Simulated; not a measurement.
# SnPb5S6 and its competing phases

Computed with DFT PBE, scalar-relativistic, plane waves, PAW. All cells share a 420 eV cutoff and Γ-centred k meshes spaced at most about 0.3 Å⁻¹ (2π included). No spin polarisation.

Energies over the elements count from the elements' standard structures at the same level, with no fitted energy shifts. The references include grey tin.

Temperature and zero-point effects are left out. Weakly bound directions are ill-defined at this level, which has no dispersion term (SnS Pnma). Spin–orbit coupling, which can matter for Pb, is left out. The reference form of S is held partly by dispersion forces, which this level lacks.

The competitors are the elements and 8 reference phases of this chemical system (from databases or known types: PbS, PbS2, Sn2S3, Sn3Pb, SnPb, SnPb3, SnS, SnS2), relaxed at the same level; other known phases may be missing.

The candidate was reached from: Sn and Pb ordered on rock salt sites.

```xyz
12
Lattice="4.2325 0.0000 0.0000 0.0000 4.2325 0.0000 0.0000 0.0000 17.9545" Properties=species:S:1:pos:R:3 pbc="T T T"
Sn    0.0000    0.0000    8.9772
Pb    0.0000    0.0000    3.0090
Pb    2.1162    2.1162    6.0145
Pb    2.1162    2.1162   11.9399
Pb    0.0000    0.0000   14.9454
Pb    2.1162    2.1162    0.0000
S     0.0000    0.0000    0.0000
S     2.1162    2.1162    3.0011
S     0.0000    0.0000    6.0475
S     2.1162    2.1162    8.9772
S     0.0000    0.0000   11.9070
S     2.1162    2.1162   14.9534
```

Question: Is it stable, and against what?

Answer: Not stable. Its formation energy is -0.524 eV/atom. The lowest competing mixture at this composition is this:

```
phase      space group  source  share of atoms  ΔE_f (eV/atom)
  PbS  Fm-3m (No. 225)     COD          0.8333          -0.550
  SnS    Pnma (No. 62)     COD          0.1667          -0.457
```

The mixture lies at -0.534 eV/atom, and the candidate lies 10 meV/atom above it. The candidate matches no cell in the subsets of the Crystallography Open Database and the Materials Project at hand. Checks: imaginary modes on a 2×2×1 q mesh (to 103i cm⁻¹). So it is a saddle point, neither stable nor metastable.
